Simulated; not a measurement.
**Sc started on a Si site next to an O vacancy in α-quartz SiO2, 71 atoms, charge 0**

All numbers come from an electronic-structure code (PAW, plane waves, no spin–orbit coupling) at the single k point (¼, ¼, ¼) without its symmetry partners. The atoms were relaxed with PBEsol in a fixed cell; other functionals are single points on those atoms unless said otherwise. The valence top and gap of the host come from its small cell on a dense mesh, with the band extrema sought between the mesh points, lined up by the mean potential, PBEsol gap 5.72 eV, HSE06 gap 7.67 eV.

Relaxed structure:

```yaml
crystal:
  lattice:
    - [9.90164, 0.00000, 0.00000]
    - [-4.95082, 8.57507, 0.00000]
    - [0.00000, 0.00000, 10.88588]
  atoms:
    - { symbol: Si, position: [0.23697, 0.00684, 0.16856] }
    - { symbol: Si, position: [0.23765, 0.99274, 0.67400] }
    - { symbol: Si, position: [0.23006, 0.49699, 0.16696] }
    - { symbol: Si, position: [0.22758, 0.51110, 0.67387] }
    - { symbol: Si, position: [0.72381, 0.99546, 0.16569] }
    - { symbol: Si, position: [0.73450, 0.99939, 0.66724] }
    - { symbol: Si, position: [0.74054, 0.50082, 0.16288] }
    - { symbol: Si, position: [0.73508, 0.49292, 0.65984] }
    - { symbol: Si, position: [0.99910, 0.22582, 0.32851] }
    - { symbol: Si, position: [0.00085, 0.23798, 0.83401] }
    - { symbol: Si, position: [0.99994, 0.74059, 0.33171] }
    - { symbol: Si, position: [0.99386, 0.72791, 0.83427] }
    - { symbol: Si, position: [0.51779, 0.23430, 0.32916] }
    - { symbol: Si, position: [0.50473, 0.23954, 0.83406] }
    - { symbol: Si, position: [0.49327, 0.73118, 0.33357] }
    - { symbol: Si, position: [0.49558, 0.74159, 0.83923] }
    - { symbol: Si, position: [0.26866, 0.27082, 0.99738] }
    - { symbol: Si, position: [0.26180, 0.76635, 0.00386] }
    - { symbol: Si, position: [0.26216, 0.76676, 0.50006] }
    - { symbol: Si, position: [0.76596, 0.26401, 0.00178] }
    - { symbol: Si, position: [0.77261, 0.26011, 0.49402] }
    - { symbol: Si, position: [0.75865, 0.76253, 0.99928] }
    - { symbol: Si, position: [0.76024, 0.76036, 0.49852] }
    - { symbol: Sc, position: [0.27363, 0.25685, 0.50735] }
    - { symbol: O, position: [0.21045, 0.13922, 0.10385] }
    - { symbol: O, position: [0.20379, 0.63335, 0.10945] }
    - { symbol: O, position: [0.19815, 0.64565, 0.61423] }
    - { symbol: O, position: [0.69462, 0.12879, 0.10566] }
    - { symbol: O, position: [0.70502, 0.12958, 0.60278] }
    - { symbol: O, position: [0.70492, 0.63037, 0.10494] }
    - { symbol: O, position: [0.70442, 0.62555, 0.60220] }
    - { symbol: O, position: [0.37064, 0.07540, 0.27402] }
    - { symbol: O, position: [0.36669, 0.07222, 0.78090] }
    - { symbol: O, position: [0.35861, 0.56755, 0.27676] }
    - { symbol: O, position: [0.35180, 0.58312, 0.78629] }
    - { symbol: O, position: [0.85303, 0.06825, 0.27287] }
    - { symbol: O, position: [0.87182, 0.07632, 0.77009] }
    - { symbol: O, position: [0.86996, 0.57803, 0.27087] }
    - { symbol: O, position: [0.86387, 0.56772, 0.77001] }
    - { symbol: O, position: [0.46893, 0.30029, 0.44464] }
    - { symbol: O, position: [0.43262, 0.30179, 0.93828] }
    - { symbol: O, position: [0.42314, 0.79021, 0.44315] }
    - { symbol: O, position: [0.42902, 0.80581, 0.94697] }
    - { symbol: O, position: [0.93880, 0.28834, 0.44399] }
    - { symbol: O, position: [0.92675, 0.28308, 0.94824] }
    - { symbol: O, position: [0.92469, 0.79477, 0.43982] }
    - { symbol: O, position: [0.91917, 0.79029, 0.93632] }
    - { symbol: O, position: [0.12778, 0.18567, 0.37642] }
    - { symbol: O, position: [0.14144, 0.21363, 0.88576] }
    - { symbol: O, position: [0.13370, 0.71261, 0.39200] }
    - { symbol: O, position: [0.12953, 0.70474, 0.89606] }
    - { symbol: O, position: [0.65395, 0.19991, 0.37719] }
    - { symbol: O, position: [0.63970, 0.21258, 0.89075] }
    - { symbol: O, position: [0.63005, 0.70621, 0.39112] }
    - { symbol: O, position: [0.62499, 0.70375, 0.89419] }
    - { symbol: O, position: [0.06664, 0.36032, 0.22189] }
    - { symbol: O, position: [0.06366, 0.37551, 0.73215] }
    - { symbol: O, position: [0.07319, 0.87520, 0.22764] }
    - { symbol: O, position: [0.07171, 0.86167, 0.72672] }
    - { symbol: O, position: [0.58057, 0.35976, 0.21699] }
    - { symbol: O, position: [0.57108, 0.36016, 0.71967] }
    - { symbol: O, position: [0.56137, 0.85997, 0.22421] }
    - { symbol: O, position: [0.57267, 0.87194, 0.73139] }
    - { symbol: O, position: [0.29383, 0.43106, 0.05779] }
    - { symbol: O, position: [0.29289, 0.44211, 0.57300] }
    - { symbol: O, position: [0.28767, 0.92787, 0.06093] }
    - { symbol: O, position: [0.29713, 0.93528, 0.55741] }
    - { symbol: O, position: [0.80463, 0.43173, 0.05656] }
    - { symbol: O, position: [0.79649, 0.42104, 0.55434] }
    - { symbol: O, position: [0.78541, 0.92370, 0.05912] }
    - { symbol: O, position: [0.78978, 0.91978, 0.56359] }
```

Chemical potentials μ are those of reference phases of the elements at zero temperature by the same functional (the usual solids, diamond for C, grey Sn, and the molecules H2, N2, O2, F2, Cl2, Br2 and S8).

```
functional  E(defect) − E(host) − Σ nμ + q·E_VBM (eV)  monopole (eV)  alignment (eV)  formation energy at E_F = VBM (eV)  moment (μB)                                wall time, shared host
    PBEsol                                       5.52           0.00            0.00                                5.52          1.0  2.9 min on 8 threads of Platinum 8259CL (relaxation)
     HSE06                                       5.55           0.00            0.00                                5.55          1.0                10 min on 8 threads of Platinum 8259CL
```

HSE06 one-electron levels near the gap (the ten most localised at most), from the host's valence top:

| level (eV) | spin | filling | atoms sharing it | element of the atom with most weight |
| --- | --- | --- | --- | --- |
| 0.19 | up | 1.00 | 9.1 | O |
| 0.19 | down | 1.00 | 9.2 | O |
| 0.27 | up | 1.00 | 8.4 | O |
| 0.27 | down | 1.00 | 8.4 | O |
| 0.39 | up | 1.00 | 6.6 | O |
| 0.39 | down | 1.00 | 6.6 | O |
| 1.50 | up | 1.00 | 3.8 | Si |
| 4.70 | down | 0.00 | 3.6 | Si |
| 7.75 | up | 0.00 | 3.1 | Sc |
| 7.81 | up | 0.00 | 2.8 | Sc |

All elements are taken at their own reference at once; growth conditions shift these energies, within the limits that competing phases set.

One k point and a cell of this size can leave errors of several tenths of an eV in such numbers.

Hardware for the timed runs behind this: 8 threads of Intel Xeon Platinum 8259CL. The machines were shared with other jobs. The program was a development build.
